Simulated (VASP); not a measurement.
A run of VASP 6.6.1 is set up as follows.

INCAR

```
SYSTEM = MoP
PREC = Accurate
ENCUT = 520
EDIFF = 1E-8
ISMEAR = -1
SIGMA = 0.05
LREAL = .False.
LASPH = .True.
NELM = 100
ALGO = Normal
ISIF = 2
LWAVE = .False.
LCHARG = .False.
GGA = PE
LEFG = .True.
NBANDS = 16
```

KPOINTS

```
Automatic mesh
0
Gamma
  12 12 12
  0 0 0
```

POSCAR

```
MoP
1.0
    0.0000000000      2.4591592492      2.4591592492
    2.4591592492      0.0000000000      2.4591592492
    2.4591592492      2.4591592492      0.0000000000
Mo P
1 1
Direct
    0.0000000000      0.0000000000      0.0000000000
    0.5000000000      0.5000000000      0.5000000000
```

Potentials or basis: VASP PAW PBE potentials, release 64 (Mo_sv, P).

The run is started by

```sh
$ cat potpaw_PBE.64/Mo_sv/POTCAR potpaw_PBE.64/P/POTCAR > POTCAR
$ mpirun -np 1 vasp_std > vasp.out
```

**Question.** Estimate the band gap on the k mesh.

**Answer.** None (metal or under the smearing width).

**Question.** What does it give for the pressure?

**Answer.** 4.0 GPa.

Electric field gradients, principal values (V/Å²):
| atom | Vxx | Vyy | Vzz |
| --- | --- | --- | --- |
| 1 Mo | 0.000 | 0.000 | -0.001 |
| 2 P | 0.000 | 0.000 | 0.000 |

Cost: the VASP run behind this (2 atoms in its input) took 50 s (wall time) on one MPI rank of AMD EPYC 7R13 (Zen 3). The host was shared with other jobs, which can slow a run.
